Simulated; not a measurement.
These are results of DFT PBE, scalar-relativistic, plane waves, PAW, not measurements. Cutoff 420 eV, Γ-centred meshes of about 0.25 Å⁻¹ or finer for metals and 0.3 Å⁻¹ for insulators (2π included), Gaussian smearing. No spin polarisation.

Temperature and zero-point effects are left out.

Compare these two cells of Nb2SiO3, each relaxed at this level.

A.

```
CELL_PARAMETERS angstrom
5.35828 0.00000 0.00000
0.00000 5.33459 0.00000
-0.65831 0.00000 5.27278
ATOMIC_POSITIONS crystal
Nb 0.33493 0.08011 0.71157
Nb 0.73815 0.71014 0.80656
Nb 0.33493 0.91989 0.21157
Nb 0.73815 0.28986 0.30656
Si 0.28141 0.54865 0.54836
Si 0.28141 0.45135 0.04836
O 0.06404 0.90299 0.87324
O 0.94053 0.54204 0.53566
O 0.06404 0.09701 0.37324
O 0.94053 0.45796 0.03566
O 0.64094 0.99252 0.52461
O 0.64094 0.00748 0.02461
```

B.

```
CELL_PARAMETERS angstrom
3.00012 0.00000 0.00000
0.00000 3.39514 4.16896
0.00000 -3.39514 4.16896
ATOMIC_POSITIONS crystal
Nb 0.50000 0.47248 0.47248
Nb 0.00000 0.04145 0.04145
Si 0.00000 0.72086 0.72086
O 0.00000 0.29118 0.29118
O 0.50000 0.17769 0.79634
O 0.50000 0.79634 0.17769
```

Question: Which is lower in energy, and by how much?

Answer: A is lower, by 103 meV/atom. A has space group Pc (No. 7), 12.6 Å³/atom and no gap on its mesh; B has space group Amm2 (No. 38), 14.2 Å³/atom and no gap. The shortest distance is 1.82 Å (Si–O) in A and 2.03 Å (Nb–O) in B. The denser one is the lower, and pressure would at first widen the difference. In A, around Nb on its first site lie 4 O at 2.01–2.22 Å, 2 Si at 2.65–2.71 Å, 3 Nb at 2.79–2.92 Å and 1 Si at 2.97 Å; around Si lie 1 O at 1.82 Å, 3 Nb at 2.65–2.79 Å, 2 Si at 2.71 Å, 1 O at 2.79 Å, 1 O at 2.90 Å, 1 Nb at 2.97 Å and 1 O at 3.07 Å; O on its first site is surrounded by 2 Nb at 2.01–2.02 Å and 1 Nb at 2.17 Å; 3 more sites not described. In B, Nb on its first site has 4 O at 2.10–2.13 Å, 2 Si at 2.56 Å and 2 Nb at 3.00 Å; Si is surrounded by 3 Nb at 2.56–2.67 Å; O on a site of symmetry mm2 has 3 Nb at 2.08–2.13 Å; 2 more sites not described. Both come from trial cells of a structure search.

With atoms moved at random, A came back. B had no clear such test and can be a saddle point.

Wall times, where recorded: PBE cell relaxation (2 runs, 6 to 12 atoms), 47 s to 2.6 min each on one thread; PBE phonon run, 5.8 min on 3 threads. They ran on AMD EPYC 9R45 (Zen 5). Launch command of the longest: `dft run input.yaml --threads 3 --pin off --max-ram 7680MiB --backend cpu --events-out ev --progress --plain --runs-dir out`. Each time covers all that its run computed. The hosts were shared with other jobs. The program was a development build.
